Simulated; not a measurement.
An input and the part of its output that reports the observables at the nuclei.

The cell is a structure deposited in the COD whose atoms were relaxed with PBE, the cell held.

```yaml
crystal:
  lattice:
    - [3.7244993001, 2.1503406735, 3.295]
    - [-3.7244993001, 2.1503406735, 3.295]
    - [0.0, -4.300681347, 3.295]
  atoms:
    - { symbol: In, position: [0.2740975717, 0.2740975717, 0.2740975717] }
    - { symbol: In, position: [0.7259024283, 0.7259024283, 0.7259024283] }
    - { symbol: P, position: [0.7953452762, 0.241837537, 0.7953452762] }
    - { symbol: P, position: [0.7953452762, 0.7953452762, 0.241837537] }
    - { symbol: P, position: [0.241837537, 0.7953452762, 0.7953452762] }
    - { symbol: P, position: [0.2046547238, 0.758162463, 0.2046547238] }
    - { symbol: P, position: [0.758162463, 0.2046547238, 0.2046547238] }
    - { symbol: P, position: [0.2046547238, 0.2046547238, 0.758162463] }
kpoints:
  mp_grid: { grid: [9, 9, 9] }
scf:
  occupations: { method: fermi_dirac, width: 0.05 }
hamiltonian:
  xc: r2scan
  pseudopotentials: { kind: paw }
output:
  forces: true
  stress: true
  populations: true
  efg: { quadrupole_moments_barn: { In: 0.772 }, contact_densities: true }
```

```sh
dft run input.yaml --threads 1 --pin off --max-ram 3072MiB --backend cpu --events-out ev --progress --plain --runs-dir out
```

Of the output, the block on the nuclei alone is shown; the set-up, the SCF iterations, energies, forces and stress are cut.

```
--- PAW observables at the nuclei: V_zz in 10²¹ V/m², potentials from the cell's mean, atoms counted from 1 ---
  atom   1  In V_zz =    +6.094779   η = 0.0000   by run symmetry: allowed   C_q = +113.7705 MHz
            electrostatic potential = -7937.914259 V   contact ρ = 1132270.820703 e/Å³
  atom   2  In V_zz =    +6.094779   η = 0.0000   by run symmetry: allowed   C_q = +113.7705 MHz
            electrostatic potential = -7937.914259 V   contact ρ = 1132270.820703 e/Å³
  atom   3  P  V_zz =    -5.540361   η = 0.8139   by run symmetry: allowed
            electrostatic potential = -1495.275905 V   contact ρ = 15999.081134 e/Å³
  atom   4  P  V_zz =    -5.540361   η = 0.8139   by run symmetry: allowed
            electrostatic potential = -1495.275905 V   contact ρ = 15999.081134 e/Å³
  atom   5  P  V_zz =    -5.540361   η = 0.8139   by run symmetry: allowed
            electrostatic potential = -1495.275905 V   contact ρ = 15999.081134 e/Å³
  atom   6  P  V_zz =    -5.540361   η = 0.8139   by run symmetry: allowed
            electrostatic potential = -1495.275905 V   contact ρ = 15999.081134 e/Å³
  atom   7  P  V_zz =    -5.540361   η = 0.8139   by run symmetry: allowed
            electrostatic potential = -1495.275905 V   contact ρ = 15999.081134 e/Å³
  atom   8  P  V_zz =    -5.540361   η = 0.8139   by run symmetry: allowed
            electrostatic potential = -1495.275905 V   contact ρ = 15999.081134 e/Å³
```

Hardware: 1 thread of Intel Xeon Platinum 8488C (Sapphire Rapids) (x86_64; 16 cores open to the job, memory cap 3.0 GiB, no GPU), a shared host with a load of 0.2 a core. Wall time 46 s, CPU time 46 s, peak memory 0.97 GiB.

The run finds no gap above 0.1 eV (a metal, or nearly one), so the gradients can move by 10 % or more with the k-mesh. Without spin–orbit coupling (the program notes it for In) the gradients can shift by some per cent, and by up to a factor of two, as the program warns.
